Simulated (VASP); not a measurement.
# CuO (F-43m) in VASP: reference runs

Aim: a first look at CuO with PBE, on the cell as given and on a disturbed one.

Everything below comes from runs of VASP 6.6.1. Logs are shortened: lines on timing, memory, paths and dates and some standing lists are left out, and cuts for length are marked.

**1. The crystal as given**

Symmetry: F-43m, No. 216, cubic system. Conventional cell: a = 4.655 Å, b = 4.655 Å, c = 4.655 Å, α = 90.00°, β = 90.00°, γ = 90.00°. Cu (site symmetry -43m) has 4 O at 2.02 Å as nearest neighbours. O (site symmetry -43m) has 4 Cu at 2.02 Å as nearest neighbours.

Measurements of this composition are mostly on another form, of space group No. 15.

**2. Single point, PBE**

Contents of INCAR:

```
ALGO = Normal
EDIFF = 1E-7
ENCUT = 520
GGA = PE
ISIF = 2
ISMEAR = -1
LASPH = T
LCHARG = F
LREAL = F
LWAVE = F
NBANDS = 16
NELM = 100
PREC = Accurate
SIGMA = 0.05
```

Contents of KPOINTS:

```
k-points
0
Gamma
  10 10 10
```

Contents of POSCAR:

```
CuO
1.0
    0.0000000000      2.3272527300      2.3272527300
    2.3272527300      0.0000000000      2.3272527300
    2.3272527300      2.3272527300      0.0000000000
Cu O
1 1
Direct
    0.0000000000      0.0000000000      0.0000000000
    0.2500000000      0.2500000000      0.2500000000
```

Potentials or basis: VASP PAW PBE potentials, release 64 (Cu, O).

Run with:

```console
cat potpaw_PBE.64/Cu/POTCAR potpaw_PBE.64/O/POTCAR > POTCAR
mpirun -np 1 vasp_std > vasp.out
```

OUTCAR:

```text
EDIFF = 1E-7
   ENCUT = 520
   GGA = PE
   ISIF = 2
   ISMEAR = -1
   LASPH = T
   LREAL = F
   NELM = 100
   PREC = Accurate

 ion  position               nearest neighbor table
   1  0.000  0.000  0.000-   2 2.02   2 2.02   2 2.02   2 2.02
   2  0.250  0.250  0.250-   1 2.02   1 2.02   1 2.02   1 2.02

  LATTYP: Found a face centered cubic cell.
 ALAT       =     4.6545054600

  Lattice vectors:

 A1 = (   0.0000000000,   2.3272527300,   2.3272527300)
 A2 = (   2.3272527300,   0.0000000000,   2.3272527300)
 A3 = (   2.3272527300,   2.3272527300,   0.0000000000)

Analysis of symmetry for initial positions (statically):
=====================================================================
 Subroutine PRICEL returns:
 Original cell was already a primitive cell.

 Routine SETGRP: Setting up the symmetry group for a
 face centered cubic supercell.

 Subroutine GETGRP returns: Found 24 space group operations
 (whereof 24 operations were pure point group operations)
 out of a pool of 48 trial point group operations.

The static configuration has the point symmetry T_d .

Analysis of symmetry for dynamics (positions and initial velocities):
=====================================================================
 Subroutine PRICEL returns:
 Original cell was already a primitive cell.

 Routine SETGRP: Setting up the symmetry group for a
 face centered cubic supercell.

 Subroutine GETGRP returns: Found 24 space group operations
 (whereof 24 operations were pure point group operations)
 out of a pool of 48 trial point group operations.

The dynamic configuration has the point symmetry T_d .

 Subroutine INISYM returns: Found 24 space group operations
 (whereof 24 operations are pure point group operations),
 and found     1 'primitive' translations

----------------------------------------------------------------------------------------

                                     Primitive cell

  volume of cell :      25.2093

  direct lattice vectors                    reciprocal lattice vectors
     0.000000000  2.327252730  2.327252730    -0.214845596  0.214845596  0.214845596
     2.327252730  0.000000000  2.327252730     0.214845596 -0.214845596  0.214845596
     2.327252730  2.327252730  0.000000000     0.214845596  0.214845596 -0.214845596

  length of vectors
     3.291232374  3.291232374  3.291232374     0.372123488  0.372123488  0.372123488

  position of ions in fractional coordinates (direct lattice)
     0.000000000  0.000000000  0.000000000
     0.250000000  0.250000000  0.250000000

  ion indices of the primitive-cell ions
   primitive index   ion index
                 1           1
                 2           2

----------------------------------------------------------------------------------------

 KPOINTS: k-points

Automatic generation of k-mesh.
 Grid dimensions read from file:
 generate k-points for:   10   10   10

 Generating k-lattice:

  Cartesian coordinates                     Fractional coordinates (reciprocal lattice)
    -0.021484560  0.021484560  0.021484560     0.100000000  0.000000000  0.000000000
     0.021484560 -0.021484560  0.021484560     0.000000000  0.100000000  0.000000000
     0.021484560  0.021484560 -0.021484560     0.000000000  0.000000000  0.100000000

  Length of vectors
     0.037212349  0.037212349  0.037212349

  Shift w.r.t. Gamma in fractional coordinates (k-lattice)
     0.000000000  0.000000000  0.000000000

 Subroutine IBZKPT returns following result:
 ===========================================

 Found     47 irreducible k-points:

 Following reciprocal coordinates:
            Coordinates               Weight
  0.000000  0.000000  0.000000      1.000000
  0.100000  0.000000  0.000000      8.000000
  0.200000  0.000000  0.000000      8.000000
  0.300000  0.000000  0.000000      8.000000
  0.400000  0.000000  0.000000      8.000000
  0.500000  0.000000  0.000000      4.000000
[... 16 lines left out ...]
  0.300000  0.300000  0.000000      6.000000
  0.400000  0.300000  0.000000     24.000000
 [... further k-points ...]
   k-points           NKPTS =     47   k-points in BZ     NKDIM =     47   number of bands    NBANDS=     16
   number of dos      NEDOS =    301   number of ions     NIONS =      2
   total plane-waves  NPLWV =  13824
   dimension x,y,z NGX =    24 NGY =   24 NGZ =   24
   dimension x,y,z NGXF=    48 NGYF=   48 NGZF=   48
   ions per type =               1   1
   NGX,Y,Z   is equivalent  to a cutoff of  12.12, 12.12, 12.12 a.u.
   NGXF,Y,Z  is equivalent  to a cutoff of  24.25, 24.25, 24.25 a.u.
 SYSTEM =  unknown system
   PREC   = accura    normal or accurate (medium, high low for compatibility)
   ISTART =      0    job   : 0-new  1-cont  2-samecut
   ICHARG =      2    charge: 1-file 2-atom 10-const
   ISPIN  =      1    spin polarized calculation?
   LNONCOLLINEAR =      F non collinear calculations
   LSORBIT =      F    spin-orbit coupling
   LASPH  =      T    aspherical Exc in radial PAW
   ENCUT  =  520.0 eV  38.22 Ry    6.18 a.u.   6.12  6.12  6.12*2*pi/ulx,y,z
   NELM   =    100;   NELMIN=  2; NELMDL= -5     # of ELM steps
   EDIFF  = 0.1E-06   stopping-criterion for ELM
   LREAL  =      F    real-space projection
   EDIFFG = 0.1E-05   stopping-criterion for IOM
   NSW    =      0    number of steps for IOM
   IBRION =     -1    ionic relax: 0-MD 1-quasi-New 2-CG
   NFREE  =      0    steps in history (QN), initial steepest desc. (CG)
   ISIF   =      2    stress and relaxation
   ISYM   =      2    0-nonsym 1-usesym 2-fastsym
   POTIM  = 0.5000    time-step for ionic-motion
   TEBEG  =    0.0;   TEEND  =   0.0 temperature during run
   PSTRESS=    0.0 pullay stress
   NELECT =      17.0000    total number of electrons
   NUPDOWN=      -1.0000    fix difference up-down
   EMIN   =  10.00;   EMAX   =-10.00  energy-range for DOS
   EFERMI =   0.00;   METHOD = LEGACY
   ISMEAR =    -1;   SIGMA  =   0.05  broadening in eV -4-tet -1-fermi 0-gaus
   EFERMI_NEDOS =   21; number of points for ismear=-14 and -15
   IALGO  =     38    algorithm
   IMIX   =      4    mixing-type and parameters
     AMIX     =   0.40;   BMIX     =  1.00
     AMIX_MAG =   1.60;   BMIX_MAG =  1.00
  volume/ion in A,a.u.               =      12.60        85.06
  Fermi-wavevector in a.u.,A,eV,Ry     =   1.435614  2.712916 28.041426  2.060987
  Thomas-Fermi vector in A             =   2.554893
   LORBIT       =      0    0 simple, 1 ext, 2 COOP (PROOUT), +10 PAW based schemes
   GGA     = PE    functional components
[... 5 lines left out ...]
 non-spin polarized calculation
  energy-cutoff  :      520.00
  volume of cell :       25.21
 maximum number of plane-waves:       700
   NGX = 13   NGY = 13   NGZ = 13

 number of electron      16.9999985 magnetization

 Free energy of the ion-electron system (eV)
  ---------------------------------------------------
  ext. energy  EPLUGINS =         0.00000000
  ---------------------------------------------------
  free energy    TOTEN  =        -9.50867834 eV

  energy without entropy =       -9.48511887  energy(sigma->0) =       -9.49689860

 E-fermi :   3.0629     XC(G=0): -10.5756

 val. band max:        3.0608122994   @ k =   0.3000   0.2000   0.0000
 cond. band min:       3.0906643616   @ k =  -0.4000   0.1000   0.0000
 fundamental gap:      0.0298520622
 Fermi energy:         3.0629344044

 k-point     1 :       0.0000    0.0000    0.0000
  band No.  band energies     occupation
      1     -15.2023      2.00000
      2      -1.2910      2.00000
      3      -1.2910      2.00000
      4      -1.2910      2.00000
      5       1.2317      2.00000
      6       1.2317      2.00000
[... 8 lines left out ...]
     15      23.4519      0.00000
     16      23.4519      0.00000

 k-point     2 :       0.1000    0.0000    0.0000
  band No.  band energies     occupation
      1     -15.1536      2.00000
      2      -1.4368      2.00000
      3      -1.2637      2.00000
      4      -1.2636      2.00000
      5       1.2234      2.00000
      6       1.2234      2.00000
[... 8 lines left out ...]
     15      22.7149      0.00000
     16      22.7149      0.00000

 k-point     3 :       0.2000    0.0000    0.0000
  band No.  band energies     occupation
      1     -15.0223      2.00000
      2      -1.7533      2.00000
      3      -1.1946      2.00000
      4      -1.1946      2.00000
      5       1.2150      2.00000
      6       1.2150      2.00000
[... 8 lines left out ...]
     15      22.1304      0.00000
     16      22.1304      0.00000

 k-point     4 :       0.3000    0.0000    0.0000
  band No.  band energies     occupation
      1     -14.8557      2.00000
      2      -2.0474      2.00000
      3      -1.1164      2.00000
      4      -1.1164      2.00000
      5       1.2379      2.00000
      6       1.2379      2.00000
[... 8 lines left out ...]
     15      22.4050      0.00000
     16      22.4050      0.00000
[... 324 lines left out ...]
 k-point    22 :      -0.2000    0.2000    0.0000
  band No.  band energies     occupation
      1     -14.8006      2.00000
      2      -1.9662      2.00000
      3      -1.2160      2.00000
      4      -1.0649      2.00000
      5       1.1426      2.00000
      6       1.3159      2.00000
[... 8 lines left out ...]
     15      21.9693      0.00000
     16      25.4317      0.00000

 k-point    23 :       0.3000    0.3000    0.0000
  band No.  band energies     occupation
      1     -14.7471      2.00000
      2      -2.1953      2.00000
      3      -0.9435      2.00000
      4      -0.9435      2.00000
      5       0.9831      2.00000
      6       1.3571      2.00000
[... 8 lines left out ...]
     15      25.4289      0.00000
     16      27.0004      0.00000

 k-point    24 :       0.4000    0.3000    0.0000
  band No.  band energies     occupation
      1     -14.6403      2.00000
      2      -2.2426      2.00000
      3      -0.8937      2.00000
      4      -0.8496      2.00000
      5       1.0031      2.00000
      6       1.3797      2.00000
[... 8 lines left out ...]
     15      25.2212      0.00000
     16      27.1060      0.00000

 [... further k-points ...]

------------------------ aborting loop because EDIFF is reached ----------------------------------------

  FORCE on cell =-STRESS in cart. coord.  units (eV):
  Direction    XX          YY          ZZ          XY          YZ          ZX
  --------------------------------------------------------------------------------------
  -------------------------------------------------------------------------------------
  Total       -1.4320246     -1.4320246     -1.4320246      0.0000000      0.0000000      0.0000000
  in kB      -91.0123678    -91.0123678    -91.0123678      0.0000000      0.0000000      0.0000000
  external PRESSURE =     -91.0123678 kB  Pullay stress =       0.0000000 kB

 VOLUME and BASIS-vectors are now :
 -----------------------------------------------------------------------------
  energy-cutoff  :      520.00
  volume of cell :       25.21
      direct lattice vectors                 reciprocal lattice vectors
     0.000000000  2.327252730  2.327252730    -0.214845596  0.214845596  0.214845596
     2.327252730  0.000000000  2.327252730     0.214845596 -0.214845596  0.214845596
     2.327252730  2.327252730  0.000000000     0.214845596  0.214845596 -0.214845596

 POSITION                                       TOTAL-FORCE (eV/Angst)
 -----------------------------------------------------------------------------------
      0.00000      0.00000      0.00000        -0.000000      0.000000     -0.000000
      1.16363      1.16363      1.16363         0.000000     -0.000000      0.000000
 -----------------------------------------------------------------------------------
    total drift:                               -0.000000     -0.000000     -0.000001

  FREE ENERGIE OF THE ION-ELECTRON SYSTEM (eV)
  ---------------------------------------------------
  free  energy   TOTEN  =        -9.5086783354 eV

  energy  without entropy=       -9.4851188714  energy(sigma->0) =       -9.49689860
```

It took 7.6 s on 1 thread of Intel Xeon 6975P-C (Granite Rapids), shared host; peak memory 0.14 GiB.

What came out:

```yaml
Free_energy: -9.5087 eV
Pressure: -9.1 GPa
Band_gap_on_the_k_mesh: none (metal or under the smearing width)
```

Levels at points of the mesh, in eV from the Fermi level:
| k point | band 7 | band 8 | band 9 | band 10 | band 11 | band 12 |
| --- | --- | --- | --- | --- | --- | --- |
| (0.00, 0.00, 0.00) | 0.72 | 0.72 | 0.72 | 0.90 | 13.85 | 13.85 |
| (0.50, 0.00, 0.00) | -1.66 | 0.00 | 0.00 | 5.83 | 7.63 | 13.52 |
| (0.50, 0.50, 0.00) | -1.28 | -1.01 | -1.01 | 5.79 | 9.22 | 11.37 |

Caveat: an odd number of electrons without spin polarisation forces a metal; a magnetic or distorted state may lie lower; the run has no spin polarisation; semilocal functionals often make such compounds metallic where correlation or magnetic order opens a gap, which also shifts bond lengths. With open d or f shells a metallic result of PBE can be an artefact of self-interaction; +U or a hybrid may open a gap.

**3. Single point, PBE (atoms moved at random, drawn with an rms of 0.05 Å)**

Contents of INCAR:

```
PREC = Accurate
ENCUT = 520
EDIFF = 1E-7
ISMEAR = -1
SIGMA = 0.05
LREAL = False
LASPH = True
NELM = 100
ALGO = Normal
ISIF = 2
LWAVE = False
LCHARG = True
GGA = PE
LELF = True
LVHAR = True
NBANDS = 16
```

Contents of KPOINTS:

```
regular mesh
0
Gamma
  10 10 10
```

Contents of POSCAR:

```
CuO
1.0
    0.0000000000      2.3272527300      2.3272527300
    2.3272527300      0.0000000000      2.3272527300
    2.3272527300      2.3272527300      0.0000000000
Cu O
1 1
Direct
    0.0031940000     -0.0004050000      0.0018920000
    0.2405220000      0.2396770000      0.2707110000
```

Potentials or basis: VASP PAW PBE potentials, release 64 (Cu, O).

Run with:

```console
cat potpaw_PBE.64/Cu/POTCAR potpaw_PBE.64/O/POTCAR > POTCAR
mpirun -np 1 vasp_std > vasp.out
```

OUTCAR:

```text
PREC = Accurate
   ENCUT = 520
   EDIFF = 1E-7
   ISMEAR = -1
   LREAL = False
   LASPH = True
   NELM = 100
   ISIF = 2
   GGA = PE

 ion  position               nearest neighbor table
   1  0.003  1.000  0.002-   2 1.97   2 2.01   2 2.04   2 2.05
   2  0.241  0.240  0.271-   1 1.97   1 2.01   1 2.04   1 2.05

  LATTYP: Found a face centered cubic cell.
 ALAT       =     4.6545054600

  Lattice vectors:

 A1 = (   0.0000000000,   2.3272527300,   2.3272527300)
[... 641 lines left out ...]

------------------------ aborting loop because EDIFF is reached ----------------------------------------

  FORCE on cell =-STRESS in cart. coord.  units (eV):
  Direction    XX          YY          ZZ          XY          YZ          ZX
  --------------------------------------------------------------------------------------
  -------------------------------------------------------------------------------------
  Total       -1.4012125     -1.4012538     -1.4048690      0.1026244     -0.0606137     -0.0584547
  in kB      -89.0541043    -89.0567330    -89.2864939      6.5222992     -3.8523063     -3.7150903
  external PRESSURE =     -89.1324437 kB  Pullay stress =       0.0000000 kB

 VOLUME and BASIS-vectors are now :
 -----------------------------------------------------------------------------
  energy-cutoff  :      520.00
  volume of cell :       25.21
      direct lattice vectors                 reciprocal lattice vectors
     0.000000000  2.327252730  2.327252730    -0.214845596  0.214845596  0.214845596
     2.327252730  0.000000000  2.327252730     0.214845596 -0.214845596  0.214845596
     2.327252730  2.327252730  0.000000000     0.214845596  0.214845596 -0.214845596

 POSITION                                       TOTAL-FORCE (eV/Angst)
 -----------------------------------------------------------------------------------
      2.33071      0.01184      2.33374         0.071397      0.062879     -0.139360
      1.18780      1.18977      1.11754        -0.071397     -0.062879      0.139360
 -----------------------------------------------------------------------------------
    total drift:                                0.000129      0.000569      0.000128

  FREE ENERGIE OF THE ION-ELECTRON SYSTEM (eV)
  ---------------------------------------------------
  free  energy   TOTEN  =        -9.5041815431 eV

  energy  without entropy=       -9.4814416663  energy(sigma->0) =       -9.49281160
```

OSZICAR:

```text
N       E                     dE             d eps       ncg     rms          rms(c)
DAV:   1     0.975466937722E+02    0.97547E+02   -0.81895E+03 16960   0.149E+03
DAV:   2    -0.622499106416E+01   -0.10377E+03   -0.91733E+02 17360   0.279E+02
DAV:   3    -0.125157153721E+02   -0.62907E+01   -0.60080E+01 20216   0.704E+01
DAV:   4    -0.125971326290E+02   -0.81417E-01   -0.81368E-01 18584   0.791E+00
DAV:   5    -0.125986684555E+02   -0.15358E-02   -0.15358E-02 21824   0.115E+00    0.120E+01
DAV:   6    -0.117394021890E+02    0.85927E+00   -0.21083E+01 18760   0.116E+02    0.108E+01
DAV:   7    -0.950967269585E+01    0.22297E+01   -0.72739E+00 20936   0.904E+01    0.161E+00
DAV:   8    -0.952664013447E+01   -0.16967E-01   -0.43453E-01 16568   0.562E+00    0.107E+00
DAV:   9    -0.950678155922E+01    0.19859E-01   -0.45446E-02 27840   0.480E+00    0.479E-01
DAV:  10    -0.950420743906E+01    0.25741E-02   -0.64890E-03 24792   0.158E+00    0.249E-01
DAV:  11    -0.950409147580E+01    0.11596E-03   -0.22306E-03 19208   0.448E-01    0.495E-02
DAV:  12    -0.950414857692E+01   -0.57101E-04   -0.87169E-05 25104   0.171E-01    0.547E-02
DAV:  13    -0.950418254056E+01   -0.33964E-04   -0.64628E-05 21080   0.111E-01    0.114E-02
DAV:  14    -0.950418158312E+01    0.95744E-06   -0.23521E-06 22960   0.276E-02    0.569E-03
DAV:  15    -0.950418152172E+01    0.61402E-07   -0.11612E-06 19776   0.983E-03    0.238E-04
DAV:  16    -0.950418154307E+01   -0.21348E-07   -0.16097E-08 14736   0.137E-03
   1 F= -.95041815E+01 E0= -.94928116E+01  d E =-.227399E-01
```

stdout:

```text
POSCAR found type information on POSCAR CuO
 POSCAR found :  2 types and       2 ions
 scaLAPACK will be used
 LDA part: xc-table for (Slater+PW92), standard interpolation
 POSCAR, INCAR and KPOINTS ok, starting setup
 FFT: planning ... GRIDC
 FFT: planning ... GRID_SOFT
 FFT: planning ... GRID
 WAVECAR not read
 entering main loop
```

Run time: 68 s. Hardware: 1 thread of Intel Xeon 6975P-C (Granite Rapids), shared host; peak memory 0.3 GiB.

Results:

```yaml
Free_energy: -9.5042 eV
Pressure: -8.9 GPa
Largest_force: 0.169 eV/Å
Band_gap_on_the_k_mesh: none (metal or under the smearing width)
```

Forces on the atoms (eV/Å):
```
Cu   0.071  0.063 -0.139
O   -0.071 -0.063  0.139
```

Caveat: an odd number of electrons without spin polarisation forces a metal; a magnetic or distorted state may lie lower; the run has no spin polarisation; semilocal functionals often make such compounds metallic where correlation or magnetic order opens a gap, which also shifts bond lengths.
